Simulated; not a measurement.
# HfSi2 (ZrSi2 type): a single-point run

Wanted: a converged single-point run for HfSi2 (ZrSi2 type), and a check of what comes out. The structure is shown as the input types it.

Method: DFT PBE, spin-orbit coupling, plane waves, PAW.

1 further run of the same task is left out (for a known fault of the program). Runs told in other sessions of the task aren't counted.

## (1) The system as given

The structure is orthorhombic, space group Cmcm (No. 63). The conventional cell has a = 3.671 Å, b = 14.590 Å, c = 3.665 Å, α = 90.00°, β = 90.00°, γ = 90.00°. Hf (site symmetry m2m) has 10 Si at 2.70 to 2.97 Å in its first shell of neighbours. Si (site symmetry m2m) has 2 Si at 2.42 Å and 6 Hf at 2.70 to 2.97 Å in its first shell of neighbours. Si (site symmetry m2m) is surrounded by 4 Si at 2.59 Å and 4 Hf at 2.79 to 2.80 Å.

Coordinates:

```
CELL_PARAMETERS angstrom
1.83555 -7.29500 0.00000
1.83555 7.29500 0.00000
0.00000 0.00000 3.66533
ATOMIC_POSITIONS crystal
Hf 0.60545 0.39455 0.25000
Hf 0.39455 0.60545 0.75000
Si 0.94574 0.05426 0.25000
Si 0.05426 0.94574 0.75000
Si 0.25008 0.74992 0.25000
Si 0.74992 0.25008 0.75000
```

## (2) The run

input.yaml

```yaml
crystal:
  lattice:
    - [1.8355485571, -7.2950033882, 0.0]
    - [1.8355485571, 7.2950033882, 0.0]
    - [0.0, 0.0, 3.6653296695]
  atoms:
    - { symbol: Hf, position: [0.6054466877, 0.3945533123, 0.25] }
    - { symbol: Hf, position: [0.3945533123, 0.6054466877, 0.75] }
    - { symbol: Si, position: [0.9457439404, 0.0542560596, 0.25] }
    - { symbol: Si, position: [0.0542560596, 0.9457439404, 0.75] }
    - { symbol: Si, position: [0.2500769462, 0.7499230538, 0.25] }
    - { symbol: Si, position: [0.7499230538, 0.2500769462, 0.75] }
basis:
  ecutwfc: 420
  ecutrho_ratio: 4
kpoints:
  mp_grid: { grid: [8, 8, 8] }
hamiltonian:
  xc: pbe
scf:
  occupations: { method: gaussian, width: 0.05 }
  convergence: { dr2_threshold: 1.0e-14 }
  max_iter: 75
output:
  forces: true
  stress: true
magnetization:
  noncollinear: true
  spin_orbit: true
```

On the command line:

```
> dft run input.yaml --threads 4 --pin off --max-ram 7168MiB --backend cpu --events-out ev --progress --plain --runs-dir out
```

What happens when this is run?

This run ends as converged. That alone doesn't make the input a sound one.

In the input, scf.convergence.dr2_threshold is 1.0e-14. The risk: threshold needlessly tight. Once met, so tight a threshold does no harm; it costs cycles.

The test: delete scf.convergence.dr2_threshold (the default then holds).

Of two timed runs behind this (inputs of 6 atoms), the shorter needed 38 s of wall time and the longer 5 min, on 4 threads of AMD EPYC 7R43 (Zen 3). The hosts were shared, and the program was a development build.
